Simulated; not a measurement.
Computed with DFT PBE, scalar-relativistic, plane waves, PAW. Settings: cutoff 420 eV, Γ-centred meshes spaced at most about 0.3 Å⁻¹, and about 0.25 Å⁻¹ or finer for metals (2π included), Gaussian smearing. Spin is collinear.

All energies are static (0 K, no zero-point motion).

Two relaxed structures of Ti3Al3Cu2:

A. (parallel moments up to 0.5 μB)

```
Ti Al Cu
1.0
     3.97390    0.00000    0.00000
     0.00000    3.97948    0.00000
     0.00000    0.00000    7.61415
Ti Al Cu
3 3 2
Direct
  0.50000 0.50000 0.74617
  0.50000 0.50000 0.25383
  0.50000 0.00000 0.00000
  0.50000 0.00000 0.50000
  0.00000 0.50000 0.00000
  0.00000 0.50000 0.50000
  0.00000 0.00000 0.74804
  0.00000 0.00000 0.25196
```

B. (parallel moments up to 0.2 μB)

```
Ti Al Cu
1.0
     3.79699    0.00000    0.00000
     0.00000    3.98898    0.00000
     0.00000    0.00000    7.95953
Ti Al Cu
3 3 2
Direct
  0.00000 0.50000 0.50000
  0.00000 0.50000 0.00000
  0.50000 0.00000 0.00000
  0.50000 0.50000 0.25291
  0.50000 0.50000 0.74709
  0.50000 0.00000 0.50000
  0.00000 0.00000 0.25404
  0.00000 0.00000 0.74596
```

Problem. Which placement of the atoms is lower in energy, and by how much?

Solution. A is lower, by 28 meV/atom. The two share one framework of sites and differ in which element sits where. A has space group Pmmm (No. 47), 15.1 Å³/atom and no gap on its mesh; B has space group Pmmm (No. 47), 15.1 Å³/atom and no gap. Counting all near atoms (those within 1.25 times the shortest distance at each site), A and B both have Ti 12, Al 12, Cu 12. In A, around Ti on a site of symmetry mm2 lie 6 Al at 2.73–2.77 Å, 2 Ti at 2.77 Å and 4 Cu at 2.81 Å; Al on its first site has 4 Ti at 2.73 Å, 4 Cu at 2.74 Å and 4 Al at 2.81 Å; around Cu lie 6 Al at 2.74–2.76 Å and 6 Ti at 2.76–2.81 Å; 3 more sites not described. In B, around Ti on its first site lie 8 Al at 2.73–2.75 Å and 4 Cu at 2.79 Å; Al on a site of symmetry mm2 has 6 Ti at 2.73–2.83 Å, 4 Cu at 2.75 Å and 2 Al at 2.80 Å; Cu has 6 Al at 2.73–2.75 Å and 6 Ti at 2.77–2.84 Å; 3 more sites not described. Both come from invented guesses. The lowest form computed isn't among them: it has space group P4/mmm (No. 123), 15.0 Å³/atom and lies 19 meV/atom below the best shown.

The k mesh leaves some 4 meV/atom of noise in the energy of each metallic cell. The magnetic state reached may not be the lowest.
